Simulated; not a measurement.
# YSe (PbO type): other levels of theory at one geometry

The task here is to estimate one member of a computed series from the others.

Program: an electronic-structure code. Level of theory: DFT at several levels, plane waves, PAW. These are calculated values, not measurements.

2 further runs of the same task are left out: 1 that didn't finish, 1 set aside as unsound or not needed. Runs told in other sessions of the task aren't counted.

### The starting structure

It takes space group P4/nmm (No. 129, tetragonal). Conventional cell: a = 5.562 Å, b = 5.562 Å, c = 3.938 Å, α = 90.00°, β = 90.00°, γ = 90.00°. Y (site symmetry 4mm) has 4 Se at 2.81 Å in its first shell of neighbours. Around Se (site symmetry -4m2) lie 4 Y at 2.81 Å.

Coordinates:

```cif
data_structure
_symmetry_space_group_name_H-M 'P4/nmm:1'
_symmetry_Int_Tables_number 129
_cell_length_a 5.5616
_cell_length_b 5.5616
_cell_length_c 3.9375
_cell_angle_alpha 90.000
_cell_angle_beta 90.000
_cell_angle_gamma 90.000
_cell_volume 121.79
loop_
_atom_site_label
_atom_site_type_symbol
_atom_site_symmetry_multiplicity
_atom_site_Wyckoff_symbol
_atom_site_fract_x
_atom_site_fract_y
_atom_site_fract_z
_atom_site_occupancy
Y1 Y 2 c 0.50000 0.00000 0.10824 1
Se1 Se 2 a 0.00000 0.00000 0.00000 1
```

An earlier run at PBE left this cell at 30.448 Å³/atom and -0.03 GPa (8×8×6 mesh), a metal on this mesh.

Levels to run: PBE+SOC; r²SCAN; PBEsol; LDA. Hardware: 2 threads of Arm Neoverse V2, shared host.

The first run:

Input file input.yaml:

```yaml
crystal:
  lattice:
    - [5.5615751301, 0.0, 0.0]
    - [0.0, 5.5615751301, 0.0]
    - [0.0, 0.0, 3.937511478]
  atoms:
    - { symbol: "Y", position: [0.5, 0.0, 0.1082417293] }
    - { symbol: "Y", position: [0.0, 0.5, 0.8917582707] }
    - { symbol: Se, position: [0.0, 0.0, 0.0] }
    - { symbol: Se, position: [0.5, 0.5, 0.0] }
basis:
  ecutwfc: 420
  ecutrho_ratio: 4
kpoints:
  mp_grid: { grid: [8, 8, 6] }
hamiltonian:
  xc: pbe
scf:
  occupations: { method: gaussian, width: 0.05 }
output:
  forces: true
  stress: true
  eigenvalues: true
  populations: true
  dos: { projected: true, de: 0.02 }
  write_density: true
  write_potential: true
  elf: true
  volumetric_format: npy
magnetization:
  noncollinear: true
  spin_orbit: true
```

Command:

```sh
$ dft run input.yaml --threads 2 --pin off --max-ram 2662MiB --backend cpu --events-out ev --progress --plain --runs-dir out
```

Steps of the session up to this table: PBE+SOC; r²SCAN; PBEsol; LDA.

One table of the session follows, with a row left open; its other results are not shown here.

```
  level  pressure (GPa)
    PBE             0.0
    LDA            -3.9
 PBEsol               ?
PBE+SOC             0.0
 r²SCAN            -0.1
```

**Question.** Estimate the row for PBEsol.

**Answer.** pressure (GPa): -2.4. In the column «pressure (GPa)» it lies between LDA (-3.9) and r²SCAN (-0.1).

The pressure runs from -3.9 GPa (LDA) to 0.0 GPa (PBE); a negative pressure means that level wants a smaller cell, a positive one a larger cell. Total energies of different levels have different zeros and can't be compared.

Wall times with 4 atoms in the input: PBEsol single point, 6.8 s; LDA single point, 6.9 s; r2SCAN single point, 21 s; PBE single point, 42 s; PBE single point with spin-orbit coupling, 57 s. They ran on 2 threads of Arm Neoverse V2. Each time covers all that its run computed. The machines were shared, so the times are rough. The program was a development build.
